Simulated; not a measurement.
BaY$_{2}$Si$_{2}$: computed properties

All numbers below come from an electronic-structure code, DFT PBE, scalar-relativistic, plane waves, PAW.

Cutoff 420 eV; k points 12×12×6 on the computed 5-atom cell (Γ-centred); Gaussian smearing, width 0.01 eV; no spin polarisation.

The structure is relaxed at this level of theory with its symmetry kept, and needn't be the ground state of this composition.

```
CELL_PARAMETERS angstrom
4.86280 0.00000 0.00000
-2.43140 4.21131 0.00000
0.00000 0.00000 8.14604
ATOMIC_POSITIONS crystal
Ba 0.00000 0.00000 0.00000
Y 0.66667 0.33333 0.36442
Y 0.33333 0.66667 0.63558
Si 0.66667 0.33333 0.72843
Si 0.33333 0.66667 0.27157
```

- Space group: P-3m1 (No. 164)
- Volume per atom: 33.36 Å³
- Formation energy from the elements' standard states (uncorrected): -0.421 eV/atom
- Kohn–Sham band gap: 0.21 eV
- Orbital (Löwdin) character of the top 1 eV of the valence band: Si 3p 65 %, Y 4d 26 %
- Orbital (Löwdin) character of the lowest 1 eV of the conduction band: Y 4d 73 %, unprojected 17 %
- Bader charge by site (e): Ba (1 in the cell) 1.22, Y (2 in the cell) 1.53, Si (2 in the cell) -2.14

Spin-orbit coupling is left out, which matters for the bands of heavy elements.

Another cell of BaY2Si2 relaxed alike, in I4/mmm, lies 27 meV/atom lower, so this cell isn't the stable form at this level.

The cell was found from a structure generator's guess, not taken from experiment. Kohn–Sham gaps at this level usually fall short of measured ones. Löwdin shares on free-atom orbitals overweight diffuse shells in the empty bands.

Wall time of the runs with 5 atoms in the input, where recorded: PBE cell relaxation (2 runs), 2.1 to 2.9 min each; PBE single point, 2.8 min. They ran on one thread of Intel Xeon Platinum 8259CL (Skylake/Cascade Lake). Launch command: `dft run input.yaml --threads 1 --pin off --max-ram 2560MiB --backend cpu --events-out ev --progress --plain --runs-dir out`. This isn't a like-for-like benchmark. The hosts were shared, and the program was a development build.
